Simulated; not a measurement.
# V started on a Ga site in wurtzite GaN, 96 atoms, charge +2

Theory: DFT, PBEsol, PAW, plane waves.

Command:

```sh
dft run in.yaml --threads 8 --pin off --max-ram 118750MiB --runs-dir r --events-out ev --progress --plain --backend cuda --devices 0, --max-vram 170GiB
```

The input less its lattice and atoms:

```yaml
crystal:
  symmetry: { detect: false }
kpoints:
  mp_grid: { grid: [1, 1, 1], shift: [0.25, 0.25, 0.25] }
hamiltonian:
  xc: pbesol
total_charge: 2
scf:
  occupations: { method: fermi_dirac, width: 0.01 }
relax:
  f_tol: 0.03
  max_steps: 80
  escape_saddle: false
  adjacent_minimum: "off"
output:
  forces: true
  eigenvalues: true
  populations: true
  charged_corrections: { epsilon: 9.5 }
```

Start:

```
Ga N V
1.0
     9.54824    0.00000    0.00000
     0.00000   11.02535    0.00000
     0.00000    0.00000   10.37124
Ga N V
47 48 1
Direct
  0.16644 0.08398 0.24425
  0.16528 0.08267 0.74624
  0.99587 0.33279 0.25244
  0.00205 0.33144 0.74936
  0.50099 0.08332 0.24868
  0.49917 0.08439 0.75035
  0.33696 0.33209 0.24886
  0.33423 0.33609 0.74865
  0.16895 0.57852 0.25225
  0.16756 0.58394 0.75167
  0.00275 0.83015 0.24848
  0.99930 0.83083 0.74590
  0.82990 0.08267 0.24920
  0.83363 0.08373 0.74923
  0.66716 0.33349 0.24603
  0.66196 0.33425 0.75025
  0.50306 0.58259 0.25250
  0.49736 0.58092 0.75052
  0.33382 0.83528 0.24856
  0.33433 0.83427 0.75052
  0.83542 0.58656 0.25207
  0.83512 0.58602 0.75170
  0.66852 0.83303 0.24615
  0.66840 0.83315 0.74774
  0.99865 0.16460 0.50000
  0.99608 0.16827 0.00124
  0.33421 0.16982 0.49768
  0.33268 0.16462 0.00098
  0.16604 0.42035 0.49822
  0.16699 0.41870 0.99517
  0.99449 0.66417 0.50101
  0.00341 0.66290 0.00100
  0.66519 0.16586 0.50087
  0.66622 0.16451 0.99919
  0.49749 0.41776 0.00052
  0.33186 0.66418 0.49971
  0.33398 0.66678 0.00092
  0.16590 0.91268 0.49845
  0.16673 0.91697 0.00055
  0.83634 0.41701 0.49983
  0.83500 0.41274 0.00030
  0.66533 0.66532 0.49887
  0.66375 0.66675 0.99921
  0.49809 0.91704 0.50206
  0.49942 0.91739 0.00286
  0.82817 0.91742 0.50137
  0.83576 0.91588 0.99917
  0.00127 0.16559 0.18437
  0.99871 0.17122 0.69046
  0.33296 0.16389 0.18892
  0.32939 0.16638 0.69161
  0.16501 0.42003 0.18857
  0.16689 0.41402 0.68770
  0.99755 0.66721 0.18903
  0.00216 0.66788 0.68893
  0.66793 0.16495 0.18679
  0.66388 0.16904 0.68716
  0.50287 0.41691 0.18754
  0.50056 0.41568 0.68637
  0.33510 0.66693 0.18795
  0.33308 0.66771 0.69126
  0.17035 0.91846 0.18760
  0.16539 0.91815 0.68948
  0.83432 0.41732 0.18628
  0.83160 0.41852 0.68783
  0.66570 0.66722 0.18784
  0.66631 0.66825 0.68973
  0.49993 0.91488 0.18978
  0.50093 0.91352 0.69017
  0.83413 0.91899 0.18650
  0.82751 0.91728 0.68815
  0.16465 0.08131 0.43639
  0.16906 0.08149 0.93838
  0.00236 0.33626 0.43703
  0.99977 0.33100 0.93832
  0.49994 0.08350 0.43838
  0.50394 0.07964 0.93689
  0.33516 0.33501 0.43731
  0.33430 0.33467 0.93967
  0.16446 0.58489 0.43927
  0.16740 0.58062 0.93935
  0.99901 0.83188 0.43450
  0.00061 0.83265 0.93726
  0.83236 0.08501 0.43905
  0.83703 0.08482 0.93485
  0.66510 0.33560 0.43541
  0.66804 0.33290 0.94085
  0.49742 0.57996 0.43669
  0.50173 0.58388 0.93474
  0.33524 0.83360 0.43517
  0.33544 0.83395 0.94052
  0.83211 0.58698 0.43786
  0.83188 0.58557 0.94153
  0.66730 0.83205 0.43744
  0.66541 0.83137 0.93739
  0.50011 0.41687 0.49603
```

Steps:

```
 step  energy less the first (eV)  largest force component (eV/Å)
start                       0.000                           3.072
    1                      -1.591                           1.911
    2                      -2.210                           0.209
    3                      -2.226                           0.092
    4                      -2.232                           0.017
```

End:

```
Ga N V
1.0
     9.54824    0.00000    0.00000
     0.00000   11.02535    0.00000
     0.00000    0.00000   10.37124
Ga N V
47 48 1
Direct
  0.16630 0.08296 0.24896
  0.16581 0.08245 0.75044
  0.99991 0.33236 0.24878
  0.99994 0.33229 0.75087
  0.49991 0.08270 0.24881
  0.49989 0.08254 0.75108
  0.33353 0.33336 0.24516
  0.32890 0.33102 0.74971
  0.16597 0.58374 0.24875
  0.16576 0.58387 0.75104
  0.99990 0.83372 0.24921
  0.99990 0.83356 0.75002
  0.83355 0.08302 0.24897
  0.83405 0.08249 0.75050
  0.66629 0.33329 0.24527
  0.67093 0.33099 0.74982
  0.49989 0.58304 0.24531
  0.49994 0.58793 0.74986
  0.33335 0.83362 0.24900
  0.33302 0.83427 0.75046
  0.83380 0.58374 0.24881
  0.83400 0.58387 0.75112
  0.66648 0.83367 0.24903
  0.66683 0.83435 0.75050
  0.00004 0.16602 0.50062
  0.99996 0.16618 0.99985
  0.33421 0.16265 0.50139
  0.33330 0.16610 0.99935
  0.16306 0.41924 0.50123
  0.16636 0.41692 0.99942
  0.99988 0.66827 0.49997
  0.99999 0.66740 0.99975
  0.66577 0.16252 0.50144
  0.66661 0.16607 0.99937
  0.49999 0.41662 0.99769
  0.32897 0.66782 0.50130
  0.33292 0.66682 0.99931
  0.16673 0.91660 0.49978
  0.16653 0.91651 0.99980
  0.83656 0.41911 0.50131
  0.83360 0.41692 0.99953
  0.67090 0.66798 0.50136
  0.66702 0.66682 0.99939
  0.49990 0.91543 0.50034
  0.49995 0.91619 0.99983
  0.83324 0.91673 0.49980
  0.83339 0.91650 0.99984
  0.00000 0.16640 0.18810
  0.99996 0.16659 0.68826
  0.33346 0.16723 0.18878
  0.33349 0.16647 0.68790
  0.16700 0.41638 0.18895
  0.16634 0.41687 0.68778
  0.99993 0.66675 0.18799
  0.99992 0.66657 0.68788
  0.66649 0.16719 0.18876
  0.66638 0.16646 0.68793
  0.49999 0.41661 0.18673
  0.50001 0.41659 0.67460
  0.33379 0.66615 0.18871
  0.33296 0.66643 0.68779
  0.16692 0.91657 0.18816
  0.16677 0.91654 0.68762
  0.83293 0.41640 0.18905
  0.83350 0.41685 0.68784
  0.66610 0.66619 0.18884
  0.66693 0.66653 0.68785
  0.49995 0.91663 0.18803
  0.49992 0.91663 0.68812
  0.83301 0.91661 0.18819
  0.83312 0.91663 0.68764
  0.16739 0.08444 0.43773
  0.16678 0.08339 0.93822
  0.99983 0.33296 0.43775
  0.99990 0.33331 0.93855
  0.49987 0.08286 0.43746
  0.49985 0.08321 0.93861
  0.34249 0.33814 0.44156
  0.33377 0.33360 0.93631
  0.16621 0.58324 0.43734
  0.16651 0.58321 0.93858
  0.99989 0.83417 0.43771
  0.99986 0.83352 0.93791
  0.83252 0.08463 0.43771
  0.83297 0.08338 0.93825
  0.65776 0.33793 0.44174
  0.66606 0.33357 0.93637
  0.49984 0.57371 0.44160
  0.49990 0.58260 0.93633
  0.33401 0.83193 0.43766
  0.33324 0.83296 0.93822
  0.83339 0.58320 0.43743
  0.83327 0.58321 0.93866
  0.66580 0.83213 0.43770
  0.66650 0.83298 0.93826
  0.50010 0.41655 0.49867
```

The calculation finished and met its thresholds.

Time: 5.2 s of wall time on one NVIDIA GB200 with 8 processor threads, on a host shared with other runs; peak host memory 2 GiB.

(1) How much energy did the relaxation gain, and which atom moved most?

The one k point has no symmetry partners, which can distort the end along one axis.

## Answers

(1) 2.23 eV in 4 steps, from a start with small random displacements; atom 59 (N) moved 0.12 Å, the median atom 0.04 Å (drift of the whole cell removed).
